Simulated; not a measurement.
## fluorite-structured PbS2

Method: PBE, scalar-relativistic; no spin polarisation; PAW, 420 eV, 10×10×10 k-mesh, Gaussian smearing of 0.05 eV. The datasets are the program's generated set soft_2.

```
Pb S
1.0
     0.00000    3.39102    3.39102
     3.39102    0.00000    3.39102
     3.39102    3.39102    0.00000
Pb S
1 2
Direct
  0.00000 0.00000 0.00000
  0.25000 0.25000 0.25000
  0.75000 0.75000 0.75000
```

This is a trial structure made by placing the elements on a prototype's sites, so it needn't be the stable form.

Path: Γ–X–U | K–Γ–L–W–X, with Γ = (0.000, 0.000, 0.000), X = (0.500, 0.000, 0.500), U = (0.625, 0.250, 0.625), K = (0.375, 0.375, 0.750), L = (0.500, 0.500, 0.500), W = (0.500, 0.250, 0.750) in reciprocal vectors of the calculation's cell.

Bands as a text map, energy in eV from the Fermi level (dashes), each leg drawn with the same width:
```
  3.71 |       ***         *       *                 ***
  3.43 |  *   *             *                           
  3.14 |     *              **    *                     
  2.86 |**  *                *****                      
  2.57 |  **                                            
  2.29 |                                                
  2.00 |                                                
  1.71 |                                                
  1.43 |                                                
  1.14 |                                                
  0.86 |                                                
  0.57 |       ***                  ******           ***
  0.29 |      ************         *      ** ***********
  0.00 |-----*---****----****-----*---------*--------*--
 -0.29 |   ***     * ****  *               *******  *   
 -0.57 |  *         **  *   **   *        **      **    
 -0.86 |************  ** *   ****         *         ****
 -1.14 |   *            * *  ** ****     *        *     
 -1.43 |                            *****        *      
 -1.71 |  *              * **                           
 -2.00 |**                 * ****               *       
 -2.29 | *                *  ** *****************       
 -2.57 |  *               ***        ******             
 -2.86 |                 * *             *       *      
 -3.14 |   *             **               *       *     
 -3.43 |    *         ***                  *       *    
 -3.71 |     ***********                    *       ****
 -4.00 |                                     ********   
        Γ      X      UK       Γ       L       W       X
```

Problem. By these bands, is it a metal or an insulator, and if it has a gap, where are the band edges on this path?

Solution. A metal: bands cross the Fermi level.

These numbers lack spin–orbit coupling. A displaced or strained copy of the relaxed cell lay 0.6 meV/atom lower, so on this mesh the structure isn't a minimum; in a metal a finer mesh can change so small a difference.

Of two timed runs behind this (PBE single point; inputs of 3 atoms), the shorter needed 2.4 s of wall time and the longer 10 s, on 2 threads of Intel Xeon Platinum 8488C (Sapphire Rapids). Launch command: `dft run input.yaml --threads 2 --pin off --max-ram 2662MiB --backend cpu --events-out ev --progress --plain --runs-dir out`. The hosts were shared, so the times are rough. The program was a development build.
